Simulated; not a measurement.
Elements on the sites of an ideal fcc lattice, at a guessed lattice constant:

```
Ni Rh Pt Au
1.0
    -3.88197    3.88197   -3.88197
     3.88197    3.88197    3.88197
     3.88197   -3.88197   -3.88197
Ni Rh Pt Au
4 4 4 4
Direct
  0.00000 0.25000 0.75000
  0.50000 0.75000 0.75000
  0.50000 0.25000 0.25000
  0.75000 0.75000 0.50000
  0.25000 0.25000 0.50000
  0.00000 0.00000 0.00000
  0.00000 0.75000 0.25000
  0.50000 0.50000 0.00000
  0.50000 0.00000 0.50000
  0.00000 0.50000 0.50000
  0.75000 0.25000 0.00000
  0.25000 0.75000 0.00000
  0.25000 0.00000 0.75000
  0.75000 0.50000 0.75000
  0.75000 0.00000 0.25000
  0.25000 0.50000 0.25000
```

Cell and atoms were relaxed without symmetry on coarser meshes and computed once more. Level of theory: DFT PBE, scalar-relativistic, plane waves, PAW.

Settings: cutoff 420 eV, Γ-centred mesh 5×6×6 on the computed 16-atom cell, Gaussian smearing of 0.10 eV; collinear spin from starting moments 0.41 0.41 0.43 0.53 0.29 0.35 0.12 0.38 0 0 0 0.11 0 0 0 0 μB.

The relaxation ran on 3×3×3 k points with a smearing of 0.1 eV, from sites shaken by 0.02 Å.

What does the relaxation give?

A volume of 14.70 Å³/atom and no gap on the mesh. It lies 0.11 eV/atom above the elements' standard states (static lattices, no corrections for gases). The atoms leave their sites by 0.06 Å (root mean square) and 0.13 Å at most, and the cell stretches by up to 1.0 % at fixed volume. One magnetic start was tried.

```
Ni Rh Pt Au
1.0
    -3.89154    3.92080   -3.85094
     3.89744    3.92923    3.85346
     3.88693   -3.92333   -3.84885
Ni Rh Pt Au
4 4 4 4
Direct
  0.00121 0.25115 0.75318
  0.50078 0.75169 0.75415
  0.49941 0.24593 0.24595
  0.75563 0.75259 0.49882
  0.24626 0.24375 0.49917
  0.99411 0.99814 0.99861
  0.99737 0.74845 0.24747
  0.50174 0.49938 0.99572
  0.50497 0.99674 0.50679
  0.00218 0.49996 0.49935
  0.75345 0.25150 0.99987
  0.24808 0.74543 0.99877
  0.24281 0.00348 0.75499
  0.73977 0.50242 0.73414
  0.74852 0.99755 0.25436
  0.26855 0.49613 0.25627
```

The final mesh leaves forces up to 0.04 eV/Å and stresses up to 0.6 GPa: the relaxation ran on a coarser mesh, so the cell's shape, its bonds and its energy belong partly to that mesh.

Spin-orbit coupling is left out, which matters for the bands of heavy elements.

Cost: 2 runs of about 29 core-minutes in all (earlier runs that led there not counted), on AMD EPYC 9R45 (Zen 5) (shared hosts).